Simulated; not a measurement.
# Trial structures of BeTe4: starts and ends

Level of theory: DFT PBE, scalar-relativistic, plane waves, PAW. All cells share a 420 eV cutoff and Γ-centred k meshes spaced about 0.3 Å⁻¹ or finer (0.25 for metals, 2π included). No spin polarisation in the final relaxations.

Each guess was relaxed in cell and atoms at zero pressure, within the symmetry of its start. These are static total energies at zero pressure. Coordination counts Te atoms around Be (those within 1.25 times the shortest such distance or 1.15 times the sum of covalent radii; a plus sign parts nearer from farther groups).

```tsv
guess	made from	start group	V start (Å³/atom)	end group	V end (Å³/atom)	coordination at the end	gap on mesh (eV)	E over the lowest end (meV/atom)
1	random cell	P-1	30.0	?	?	?	?	?
2	a cell proposed by chemical analogy	R3m	27.7	R3m	30.6	Be 4	0.36	0
3	AlAu4 type	C2/m	27.4	C2/m	28.2	Be 6	0	144
4	a cell proposed by chemical analogy	C2	27.7	C2	30.1	Be 4	0	67
5	random cell	R3	29.1	R3	42.5	Be 3	0.58	133
```

Guess 1 as it starts:

```
CELL_PARAMETERS angstrom
4.85295 0.00000 0.00000
-1.33423 4.72091 0.00000
-0.39636 -1.86932 6.54998
ATOMIC_POSITIONS crystal
Be 0.50000 0.50000 0.00000
Te 0.50000 0.00000 0.00000
Te 0.50000 0.50000 0.50000
Te 0.17825 0.41767 0.78942
Te 0.82175 0.58233 0.21058
```

Task: Fill in the missing row: what does this guess relax into, and where does it rank?

Result: It ends in space group P-1 (No. 2), with a = 5.706 Å, b = 5.842 Å, c = 6.316 Å, α = 97.2°, β = 106.7°, γ = 115.0°, 35.0 Å³/atom and no gap. It lies 145 meV/atom over the lowest end, within the noise of guess 3 and so the highest of the set. Counting Te atoms around Be, this end has Be 2+4 and the lowest (guess 2) has Be 4. The lowest (guess 2) holds Te–Te nets (shortest 3.03 Å); in this end the shortest Te–Te distance is 3.04 Å, near bonding range too.

```cif
data_structure
_symmetry_space_group_name_H-M 'P-1'
_symmetry_Int_Tables_number 2
_cell_length_a 5.7062
_cell_length_b 5.8417
_cell_length_c 6.3164
_cell_angle_alpha 97.218
_cell_angle_beta 106.702
_cell_angle_gamma 115.007
_cell_volume 175.20
loop_
_atom_site_label
_atom_site_type_symbol
_atom_site_symmetry_multiplicity
_atom_site_Wyckoff_symbol
_atom_site_fract_x
_atom_site_fract_y
_atom_site_fract_z
_atom_site_occupancy
Be1 Be 1 f 0.50000 0.00000 0.50000 1
Te1 Te 1 b 0.00000 0.00000 0.50000 1
Te2 Te 1 h 0.50000 0.50000 0.50000 1
Te3 Te 2 i 0.42807 0.78591 0.12122 1
```

The zero of energy is the elements' standard structures at the same level; no fitted shifts are applied.

Task: Is the lowest end bound against the elements?

Result: Too close to call: its formation energy is −0.009 eV/atom. The formation energy is too near zero to say whether this cell lies below the elements.

The k mesh leaves some 4 meV/atom of noise in the energy of each metallic cell. Weakly bound directions are ill-defined at this level, which has no dispersion term (R3m, R3, C2/m), and this can change margins and order among such cells. Spin–orbit coupling, which can matter for Te, is left out. Kohn–Sham gaps at this level usually fall short of measured ones. The missing spin–orbit coupling can work the other way here. The zero gap of C2 may come from the functional, which often closes small gaps, or the cell may be a true semimetal. The reference form of Te is held partly by dispersion forces, which this level lacks. With atoms moved at random, R3m came back. Without a clear test, and held by symmetry: C2, R3, C2/m and P-1. A lower structure may well exist outside this small set. Some structure types and database cells were kept out of the candidates from the start, so a known form may be missing.

Cost: 10 of the runs behind this (PBE cell relaxation; inputs of 5 atoms) took 54 s to 25 min of wall time each (median 2.2 min), on one thread of Intel Xeon at 2.7 GHz. Launch command: `dft run input.yaml --threads 1 --pin off --max-ram 2560MiB --backend cpu --events-out ev --progress --plain --runs-dir out`. The hosts were shared with other jobs. The program was a development build.
